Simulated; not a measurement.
Calculated with an electronic-structure code: WO2, relaxation

input.yaml:

```yaml
crystal:
  lattice:
    - [4.78352371, 0.0, 0.0]
    - [0.0, 4.78352371, 0.0]
    - [0.0, 0.0, 3.14445733]
  atoms:
    - { symbol: W, position: [0.0, 0.0, 0.0], spin: 2.0 }
    - { symbol: W, position: [0.5, 0.5, 0.5], spin: 2.0 }
    - { symbol: O, position: [0.304, 0.304, 0.0] }
    - { symbol: O, position: [0.696, 0.696, 0.0] }
    - { symbol: O, position: [0.804, 0.196, 0.5] }
    - { symbol: O, position: [0.196, 0.804, 0.5] }
kpoints:
  mp_grid: { grid: [5, 5, 7], shift: [0, 0, 0] }
magnetization:
  spin_polarized: true
scf:
  occupations: { method: gaussian, width: 0.0665 }
  lower_state_search: "off"
hamiltonian:
  pseudopotentials: { kind: paw }
  xc: pbe
  hubbard:
    projectors: all-electron-ortho-atomic
    sites: [{ species: W, l: d, u_eff: 2.56 }]
basis:
  ecutwfc: 420
  fft_grid_basis: typed
relax:
  max_steps: 80
  cell: { p_target: 0.0 }
output:
  forces: true
  stress: true
  eigenvalues: true
  bader: true
  populations: true
  elf: true
  write_potential: true
  volumetric_format: npy
  dos:
    e_range: [-12, 8]
    de: 0.05
    projected: { site_lists: { O: [O], W: [W] } }
  write_density: true
checkpoint:
  read: saved_state
```

Run with:

```bash
dft run input.yaml --threads 2 --pin off --max-ram 4096MiB --backend cpu --events-out ev --progress --plain --runs-dir out
```

Origin of the cell: a known structure type with other elements, at an estimated volume, so it need not be a known compound.

The saved state is a converged single point of the same cell, with its larger moments on W1 up, W2 up.

Excerpt of the output:

```
W: projections on atomic orbitals take those of the free atom [Kr 4d10 4f14] 5s2 5p6 5d4 6s2, of charge +0.00 (hamiltonian.pseudopotentials.projection_atoms); the dataset's partial waves leav […]
O: projections on atomic orbitals take those of the free atom [He] 2s2 2p4, of charge +0.00 (hamiltonian.pseudopotentials.projection_atoms); the dataset's partial waves leave at most 1.9e-8 o […]
Pseudopotentials: kind: paw
Pseudopotential: W, paw, valence charge 14, recommended cutoff 420 eV (normal), W.paw
Pseudopotential: O, paw, valence charge 6, recommended cutoff 420 eV (normal), O.paw
Functional definition: PBE
  exchange = pbe_x(kappa = kappa, mu = beta*pi^2/3)
  correlation = pbe_c(beta = beta)
Crystal: 6 atoms, lattice volume = 71.952 Å³
Basis set: ecut = 420 eV, 1427 PW (Γ), exchange–correlation on 64×64×48 points (8 copies of the dense FFT grid, shifted against one another)
Bands: 34, of which v1, the nominal top of the filled ones, is band 26 counted from 1 (25 counted from 0)
[… 10 lines left out …]
Starting moments: Σ|m| = 4 μB on 2 of 6 sites; this step starts from the density that it was given
Functional: x = pbe(κ = 0.804, μ = 0.219515), c = pbe(β = 0.066725)
SCF iter   1: F=—  HF=-23034.555441 eV  Δρ=3.25e-3  dr2=5.63e-4  dr2_m=3.99e-3  M=4.000 μB ∫|m|=4.370 μB
SCF iter   2: F=—  HF=-23034.588334 eV  Δρ=2.29e-3  dr2=2.93e-4  dr2_m=1.98e-3  M=4.000 μB ∫|m|=4.371 μB
SCF iter   3: F=—  HF=-23034.610537 eV  Δρ=1.22e-3  dr2=6.50e-6  dr2_m=9.82e-4  M=4.000 μB ∫|m|=4.370 μB
SCF iter   4: F=—  HF=-23034.620113 eV  Δρ=8.66e-4  dr2=3.62e-6  dr2_m=4.88e-4  M=4.000 μB ∫|m|=4.370 μB
SCF iter   5: F=—  HF=-23034.625049 eV  Δρ=6.18e-4  dr2=3.25e-6  dr2_m=2.43e-4  M=4.000 μB ∫|m|=4.370 μB
SCF iter   6: F=—  HF=-23034.627565 eV  Δρ=4.31e-4  dr2=1.89e-7  dr2_m=1.21e-4  M=4.000 μB ∫|m|=4.370 μB
SCF iter   7: F=—  HF=-23034.628830 eV  Δρ=3.07e-4  dr2=1.58e-7  dr2_m=6.07e-5  M=4.000 μB ∫|m|=4.370 μB
SCF iter   8: F=—  HF=-23034.630118 eV  Δρ=6.02e-5  dr2=1.17e-6  dr2_m=6.71e-7  M=4.000 μB ∫|m|=4.370 μB
SCF iter   9: F=—  HF=-23034.630123 eV  Δρ=4.46e-5  dr2=2.21e-6  dr2_m=1.51e-7  M=4.000 μB ∫|m|=4.371 μB
SCF iter  10: F=-23034.630124 eV  HF=-23034.630123 eV  Δρ=9.04e-6  dr2=5.85e-8  dr2_m=1.73e-8  M=4.000 μB ∫|m|=4.372 μB
SCF iter  11: F=-23034.630124 eV  HF=-23034.630124 eV  Δρ=2.57e-6  dr2=3.08e-9  dr2_m=2.63e-9  M=4.000 μB ∫|m|=4.372 μB
relax step   1: F+E_penalty+E_count = -23034.630124 eV  Δ(F+E_penalty+E_count) = +0.000e0 eV  max|allowed force component| = 2.326e-1 eV/Å  Δτ_max = 0.0000 Å  P = -0.081 GPa  Ω = 71.952 Å³  ( […]
relax step   2: F+E_penalty+E_count = -23034.749639 eV  Δ(F+E_penalty+E_count) = -1.195e-1 eV  max|allowed force component| = 1.760e-1 eV/Å  Δτ_max = 0.0317 Å  P = -1.099 GPa  Ω = 71.270 Å³ […]
relax step   3: F+E_penalty+E_count = -23034.766521 eV  Δ(F+E_penalty+E_count) = -1.688e-2 eV  max|allowed force component| = 4.901e-2 eV/Å  Δτ_max = 0.0163 Å  P = +0.076 GPa  Ω = 71.147 Å³ […]
relax step   4: F+E_penalty+E_count = -23034.767058 eV  Δ(F+E_penalty+E_count) = -5.370e-4 eV  max|allowed force component| = 1.565e-2 eV/Å  Δτ_max = 0.0018 Å  P = +0.050 GPa  Ω = 71.138 Å³ […]
relax step   5: F+E_penalty+E_count = -23034.767074 eV  Δ(F+E_penalty+E_count) = -1.599e-5 eV  max|allowed force component| = 3.677e-5 eV/Å  Δτ_max = 0.0009 Å  P = -0.008 GPa  Ω = 71.148 Å³ […]
relax step   6: F+E_penalty+E_count = -23034.768428 eV  Δ(F+E_penalty+E_count) = -1.354e-3 eV  max|allowed force component| = 1.069e-3 eV/Å  Δτ_max = 0.0000 Å  P = -0.002 GPa  Ω = 71.148 Å³  stress off target by 4.00e-1 GPa […]
relax step   7: F+E_penalty+E_count = -23034.768760 eV  Δ(F+E_penalty+E_count) = -3.322e-4 eV  max|allowed force component| = 7.586e-4 eV/Å  Δτ_max = 0.0008 Å  P = +0.019 GPa  Ω = 71.118 Å³ […]
relax step   8: F+E_penalty+E_count = -23034.768645 eV  Δ(F+E_penalty+E_count) = +1.150e-4 eV  max|allowed force component| = 7.604e-4 eV/Å  Δτ_max = 0.0000 Å  P = +0.016 GPa  Ω = 71.118 Å³  stress off target by 4.88e-2 GPa […]
SCF 8 converged in 5 iterations: F = -23034.768645 eV  dr2 = 1.36e-11
basis re-selected at this cell: Δ(F+E_penalty+E_count) = +1.150e-4 eV, ΔP = -0.003 GPa vs the last step (what re-selecting the basis moved, of the pressure what is left beyond the Pulay corre […]
SCF converged after 5 iterations
Magnetization: 4.0000 μB (28.0000 up, 24.0000 down)
Absolute magnetization: 4.4011 μB (∫|ρ↑−ρ↓|, with the PAW one-centre terms)
Spin contamination: 0.0701 ħ² per cell (⟨S²⟩ above its minimum at these occupations)
Per-site moments (μB) at R_I (Å): [(1.028075, 0.833485), (1.028075, 0.833485), (-0.029174, 0.833485), (-0.029174, 0.833485), (-0.029174, 0.833485), (-0.029174, 0.833485)]
Free energy (F): -23034.768645 eV
Harris-Foulkes:  -23034.768645 eV  (|F-HF|=3.64e-12)
Internal energy: -23034.766541 eV  (E = F + TS)
E sigma→0 (E₀):  -23034.767593 eV
Entropy (-TS):   -0.002104 eV (-0.351 meV/atom)
Fermi energy:    13.257847 eV
--- Per-component energies (eV) ---
  E_band       = -381.298441
  E_kinetic    = 1598.188726
  E_local      = -3150.347421  (includes V_loc(G=0)·N_el)
  E_nonlocal   = 193.816744
  E_hartree    = 1110.740725
  E_xc         = -825.074518
  E_vxc        = -848.924803  (∫ρ·V_xc dr)
  E_hubbard    = 4.233109  (on-site DFT+U / exact-exchange correction)
  E_vhub       = -1.805298  (the Hubbard potential's part of the band-sum identity)
  E_paw        = -17758.078137  (= ΣΔE_a)
  E_vpaw       = -393.717761  (= ΣTr[D̂ρ^β])
  E_aug_tail   = 0.009988  (compensation charges beyond the density's cutoff)
  E_ewald      = -4208.255757
  E_smearing   = -0.002104  (= −TS)
  Σ components = -23034.768645   (vs F -23034.768645, Δ=0.00e0)
--- Forces (eV/Å), atoms counted from 1 ---
  atom   1  W     -0.000000     0.000000    -0.000000
  atom   2  W      0.000000     0.000000     0.000000
  atom   3  O      0.000760     0.000760    -0.000000
  atom   4  O     -0.000760    -0.000760     0.000000
  atom   5  O      0.000760    -0.000760    -0.000000
  atom   6  O     -0.000760     0.000760     0.000000
  max |Σ_I F_I| component: 3.47e-18 eV/Å
--- Stress (GPa, compression-positive) ---
       -0.000563      -0.000000       0.000000
       -0.000000      -0.000563       0.000000
        0.000000       0.000000       0.048816
  P = ⅓ Tr σ = 0.0159 GPa (0.159 kbar)
Occupation matrices written to <dir>
--- Relaxed structure (6 steps of the walk, 6 accepted, 2 SCFs on fresh bases) ---
  F+E_penalty+E_count = -23034.768645 eV   max|allowed force component| = 7.604e-4 eV/Å   (the final SCF, on the basis selected at the relaxed cell)
  cell:  # Å, volume = 71.1178 Å³
    - [4.669200, 0.0, 0.0]
    - [0.0, 4.669200, 0.0]
    - [0.0, 0.0, 3.262069]
  atoms:
    - { symbol: W, position: [-2.266e-19, -1.133e-19, 0.0] }
    - { symbol: W, position: [0.500000, 0.500000, 0.500000] }
    - { symbol: O, position: [0.305996, 0.305996, 0.0] }
    - { symbol: O, position: [0.694004, 0.694004, 0.0] }
    - { symbol: O, position: [0.805996, 0.194004, 0.500000] }
    - { symbol: O, position: [0.194004, 0.805996, 0.500000] }
--- Löwdin populations: 6 sites ---
  site symbol       q [e]    m [muB]
     0      W     12.4839     2.0787
     1      W     12.4839     2.0787
     2      O      6.7037    -0.0514
     3      O      6.7037    -0.0514
     4      O      6.7037    -0.0514
     5      O      6.7037    -0.0514
  spilling = 0.004183 (of n_electrons = 52.000000)
--- Bader charges: 6 sites ---
  site symbol  charge [e]  shift [e]    m [muB]
     0      W      2.3954     0.0000     1.8367
     1      W      2.3954     0.0000     1.8367
     2      O     -1.1977     0.0000     0.0817
     3      O     -1.1977     0.0000     0.0817
     4      O     -1.1977     0.0000     0.0817
     5      O     -1.1977     0.0000     0.0817
  estimated error of the sums over rays = 3.2e-4 e
```

Before:

Space group P4_2/mnm (No. 136); the run's cell has a = 4.784 Å, b = 4.784 Å, c = 3.144 Å, α = 90.00°, β = 90.00°, γ = 90.00°. Shortest distances: O–W 2.06 Å, O–O 2.65 Å, W–W 3.14 Å.

The relaxed structure.

Space group P4_2/mnm (No. 136); the run's cell has a = 4.669 Å, b = 4.669 Å, c = 3.262 Å, α = 90.00°, β = 90.00°, γ = 90.00°. Shortest distances: O–W 2.02 Å, O–O 2.56 Å, W–W 3.26 Å.

| Property | Result |
| --- | --- |
| Free energy lowered by | 23.1 meV/atom |
| Volume change | -1.16 % |
| Final pressure | 0.02 GPa |
| Relaxation steps listed | 8 |
| Site moments at the end (small spheres, which read low) | W1 +1.0, W2 +1.0 μB |
| Total moment | 4.00 μB |

Caveats: no spin-orbit coupling, though heavy elements are present; the magnetic state was chosen at the start cell and may not be the lowest after relaxing; the relaxation held the start's symmetry, so the end may be a saddle point.

It ran for 73 s on 2 threads of AMD EPYC 7R43 64-Core Processor (Zen 3), with other jobs on the host, peak memory 0.51 GiB, from a saved density.
